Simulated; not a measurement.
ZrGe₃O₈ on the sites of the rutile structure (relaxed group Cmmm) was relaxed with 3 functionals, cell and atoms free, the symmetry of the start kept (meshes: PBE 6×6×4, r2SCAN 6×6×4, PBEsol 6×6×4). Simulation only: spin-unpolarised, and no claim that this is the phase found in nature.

The PBEsol result:
```yaml
crystal:
  lattice:
    - [3.17414, -3.24541, 0.00000]
    - [3.17414, 3.24541, 0.00000]
    - [0.00000, 0.00000, 5.98355]
  atoms:
    - { symbol: Ge, position: [0.50000, 0.50000, 0.24195] }
    - { symbol: Ge, position: [0.00000, 0.00000, 0.00000] }
    - { symbol: O, position: [0.20123, 0.20123, 0.23162] }
    - { symbol: O, position: [0.79877, 0.79877, 0.23162] }
    - { symbol: O, position: [0.69563, 0.30437, 0.00000] }
    - { symbol: O, position: [0.30437, 0.69563, 0.00000] }
    - { symbol: Ge, position: [0.50000, 0.50000, 0.75805] }
    - { symbol: Zr, position: [0.00000, 0.00000, 0.50000] }
    - { symbol: O, position: [0.20123, 0.20123, 0.76838] }
    - { symbol: O, position: [0.79877, 0.79877, 0.76838] }
    - { symbol: O, position: [0.68056, 0.31944, 0.50000] }
    - { symbol: O, position: [0.31944, 0.68056, 0.50000] }
```

The symmetry is Cmmm (No. 65, orthorhombic); conventional cell a = 6.348 Å, b = 6.491 Å, c = 5.984 Å, 10.27 Å³ an atom. Ge is surrounded by 6 O at 1.90–1.94 Å; Ge is surrounded by 6 O at 1.88–1.98 Å; O is surrounded by 2 Ge at 1.88–1.90 Å and 1 Zr at 2.05 Å; O is surrounded by 3 Ge at 1.93–1.98 Å; Zr is surrounded by 6 O at 2.05–2.07 Å; O is surrounded by 2 Ge at 1.94 Å and 1 Zr at 2.07 Å.

**Question.** Order the functionals by the relaxed volume, smallest first.
A. r2SCAN
B. PBE
C. PBEsol

**Answer.** A (10.20 Å³/atom), C (10.27 Å³/atom), B (10.61 Å³/atom).

**Question.** What lattice does r2SCAN give?

**Answer.** a = 6.326 Å, b = 6.481 Å, c = 5.971 Å; the volume differs by -0.7 % from PBEsol's. Around Ge lie 6 O at 1.89–1.93 Å; around Ge lie 6 O at 1.88–1.97 Å; around O lie 2 Ge at 1.88–1.89 Å and 1 Zr at 2.06 Å (further sites aren't listed).

**Question.** What lattice does PBE give?

**Answer.** a = 6.426 Å, b = 6.569 Å, c = 6.032 Å; the volume differs by +3.3 % from PBEsol's. Ge has 6 O at 1.93–1.96 Å; Ge has 6 O at 1.90–2.01 Å; O has 2 Ge at 1.90–1.93 Å and 1 Zr at 2.07 Å (further sites aren't listed).

**Question.** Held at the r2SCAN cell, what mean stress does PBE find, and does its sign point to its own minimum?

**Answer.** Yes. PBE +8.53 GPa, and its relaxed volume is +4.0 % from r2SCAN's. Compression counts positive, so a positive stress asks for a larger cell.

Wall time of the runs with 12 atoms in the input: PBE band structure, 6.2 s; r2SCAN relaxation, 14 s; PBE relaxation, 14 s; PBEsol relaxation, 16 s. They ran on one NVIDIA H100 GPU, with 2 threads of AMD EPYC 7R13 (Zen 3). The times give a sense of scale, and aren't a controlled comparison. The hosts were shared, so the times are rough. The program was a development build.
